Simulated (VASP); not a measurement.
# Si: MP2 energy

Si, Fd-3m (no. 227), 2 atoms in the cell. HF, MP2; PAW potentials Si_GW (PBE set).

## Input

INCAR.step1:
```
SYSTEM = Si
  ISMEAR = 0
  SIGMA = 0.01
  EDIFF = 1E-6
  PREC = Accurate
  LASPH = .TRUE.
  LREAL = .FALSE.
  LCHARG = .FALSE.
  ENCUT = 200
  GGA = PE
  LWAVE = .TRUE.
  ALGO = Normal
```

INCAR.step2, as INCAR.step1 but for:
```
- EDIFF = 1E-6
- ALGO = Normal
+ EDIFF = 1E-7
+ LHFCALC = .TRUE.
+ AEXX = 1.0
+ ALDAC = 0.0
+ AGGAC = 0.0
+ HFRCUT = -1
+ PRECFOCK = Fast
+ LORBITALREAL = .TRUE.
+ ALGO = All
```

INCAR.step3, as INCAR.step2 but for:
```
- EDIFF = 1E-7
- ALGO = All
+ EDIFF = 1E-8
+ ALGO = Exact
+ NELM = 1
+ NBANDS = 266
```

INCAR.step4, as INCAR.step3 but for:
```
- HFRCUT = -1
- ALGO = Exact
- NELM = 1
- NBANDS = 266
- LWAVE = .TRUE.
+ ALGO = ACFDTRK
+ NOMEGA = 6
+ LMP2LT = .TRUE.
+ KPAR = 4
+ NBANDS = 272
+ LWAVE = .FALSE.
```

KPOINTS:
```
k-points
0
Gamma
  2 2 2
```

POSCAR:
```
Si
1.0
    0.0000000000      2.7218511865      2.7218511865
    2.7218511865      0.0000000000      2.7218511865
    2.7218511865      2.7218511865      0.0000000000
Si
2
Direct
    0.5000000000      0.5000000000      0.5000000000
    0.7500000000      0.7500000000      0.7500000000
```

Commands (each step's output is kept before the next begins):
```
cat potpaw_PBE.64/Si_GW/POTCAR > POTCAR
cp INCAR.step1 INCAR
mpirun -np 8 vasp_std > vasp.out
cp INCAR.step2 INCAR
mpirun -np 8 vasp_std > vasp.out
cp INCAR.step3 INCAR
mpirun -np 8 vasp_std > vasp.out
cp INCAR.step4 INCAR
mpirun -np 8 vasp_std > vasp.out
```

## Result

- MP2 correlation energy (eV): -6.619
- Exchange part of the second-order energy (eV): 3.696
- Correlation energy at the largest cutoff (eV): -6.388
- Total energy in Hartree-Fock (eV): -17.004
- Total energy in MP2 (eV): -23.623

Correlation energy against the response cutoff (eV per cell); the program extrapolates from these:

| ENCUTGW (eV) | Correlation energy |
|---|---|
| 133.3 | -6.388 |
| 127 | -6.373 |
| 120.9 | -6.349 |
| 115.2 | -6.326 |
| 109.7 | -6.304 |
| 104.5 | -6.282 |
| 99.5 | -6.256 |
| 94.8 | -6.236 |

The starting orbitals have a gap of 8.03 eV on the mesh.

Limits: the cutoff lies under the usual one of these potentials, so the numbers hold a basis-set error; the plane-wave cutoff lies under the usual one for these potentials, so absolute numbers hold a basis-set error; the cell's absolute correlation energy isn't converged; only differences at like settings carry meaning.

VASP 6.6.1 took 49 s on 8 cores (Intel Xeon Platinum 8559C (Emerald Rapids)), a shared host.
